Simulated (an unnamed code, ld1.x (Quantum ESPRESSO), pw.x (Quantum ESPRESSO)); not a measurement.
From atom to crystal: TM potential for Mo

```
Element                 : molybdenum
Generator               : ld1.x (Quantum ESPRESSO) 7.5
Type                    : norm-conserving Troullier–Martins (Kleinman–Bylander form)
Functional              : PBEsol
Relativity              : scalar-relativistic
Frozen core             : [Kr]
Valence charge          : 6
Reference configuration : 4d5 5s0 5p0 (charge +1)
Partial waves           : 5p (bound, empty): rc 2.70 bohr; 4d (bound): rc 1.80 bohr; 5s (bound, empty): rc 2.25 bohr
Local potential         : the s channel
Core correction         : none
```

Atomic tests: cutoffs needed: 40 Ry and 50 Ry (the cutoffs (Ry, on a coarse ladder) from which the occupation-weighted sum of valence levels, in a spherical-Bessel basis at the reference potential, stays within 10 and 1 mRy of its value at 400 Ry); ghost test: no extra level below or beside the all-electron valence levels (p, d, s, f tested) (spherical-Bessel basis up to 400 Ry, 20 bohr box); largest excitation error: -736 meV (all-electron minus pseudo) for 4d2 5s0 5p0, out of 7 test configurations.

Crystal test: fcc Mo in pw.x 7.5, no spin, 14³ k-points, Fermi–Dirac smearing 0.01 Ry, cutoffs 60/240 Ry. The reference is all-electron LAPW (unnamed code) with the same functional, mesh and smearing; V0 and B0 come from Birch–Murnaghan fits to the pressures at five volumes. Errors are pseudo minus all-electron; Δ is the rms difference of the E(V) curves that follow from these fits, minima aligned, over ±6 % about the mean V0. Mesh and smearing are coarse, so the numbers serve the comparison and aren't converged zero-temperature values; the lattice is a test structure that the element need not adopt.

All-electron: a0 = 3.963 Å (V0 = 15.56 Å³/atom), B0 = 253.7 GPa.

Task: How far does the potential miss the all-electron equation of state?

Result: mean pressure error (GPa): +8.04; a0 (Å): 4.001; a0 error (%): +0.97; B0 error (%): +1.8; Δ (meV/atom): 25.7. This is a poor potential for the solid.

```tsv
V (Å³/atom)	P all-electron (GPa)	P pseudo (GPa)
14.770	14.63	24.64
15.158	6.95	15.85
15.547	0.18	8.10
15.936	-5.80	1.26
16.324	-11.08	-4.78
```

Task: At the middle volume, how do free energy and pressure move when the wave cutoff is lowered (ecutrho kept at four times it)?

Result:

| cutoff (Ry) | shift of F (meV/atom) | shift of P (GPa) |
| --- | --- | --- |
| 27 | +1730.7 | -65.37 |
| 36 | +245.6 | -14.59 |
| 48 | +7.0 | -0.76 |

The run at the middle volume (104 k-points, 9 iterations) took about 13 s on one core of a shared host (Neoverse-V1, 32 threads, 247 GiB, load 9).
